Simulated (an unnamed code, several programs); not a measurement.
An ordered 8-atom cell of CdSiN2 on the wurtzite lattice (Pmn2_1) (no longer in that coordination), relaxed with r2SCAN in the unnamed code (plane waves, PAW): the symmetry is Pmn2_1 (No. 31, orthorhombic); a = 3.080 Å, b = 6.434 Å, c = 4.782 Å in the conventional setting, 11.85 Å³ an atom. Cd has 5 N at 2.24–2.54 Å; Si has 4 N at 1.66–1.84 Å; N has 1 Si at 1.66 Å and 4 Cd at 2.24–2.54 Å; N has 3 Si at 1.78–1.84 Å and 1 Cd at 2.49 Å. The cell was then scaled with its shape and fractional coordinates held, which makes it stiffer than a relaxed compression. The calculation is spin-unpolarised, and the structure need not be a phase that has been made.

| V (Å³/atom) | E (meV/atom) |
| --- | --- |
| 11.137 | 28.87 |
| 11.492 | 6.82 |
| 11.847 | 0.00 |
| 12.558 | 23.37 |

(1) Pass a cubic E = c₀ + c₁u + c₂u² + c₃u³, with u = V − 11.758 Å³, through these points.

(2) Where is the minimum, and what bulk modulus follows?

(3) Predict the energy and the pressure at the withheld volume, 12.203 Å³.

Results:

(1) c₀ = 0.40, c₁ = -9.218, c₂ = 53.928, c₃ = -8.1411 (meV and Å³).

(2) dE/du = 0 at u = +0.087, so V₀ = 11.85 Å³. B = V₀ d²E/dV² = 11.85 × (2c₂ + 6c₃u) = 11.85 × 103.597 = 1227 meV/Å³, and 1 meV/Å³ is 0.16022 GPa: 197 GPa. A third-order Birch-Murnaghan fit to all five points gives 11.85 Å³ and 195 GPa.

(3) With u = +0.445: E ≈ 6.26 meV and P = −dE/dV ≈ -5.44 GPa. The run gives 6.16 meV and, from its stress, -5.40 GPa.

Time and hardware: 5 of the runs behind this (r2SCAN single point; inputs of 8 atoms) took 15 to 17 s of wall time each (median 16 s), on 2 threads of Arm Neoverse V2. Launch command: `dft run input.yaml --threads 2 --pin off --max-ram 3686MiB --backend cpu --events-out ev --progress --plain --runs-dir out`. The hosts were shared, and the unnamed code was a development build.
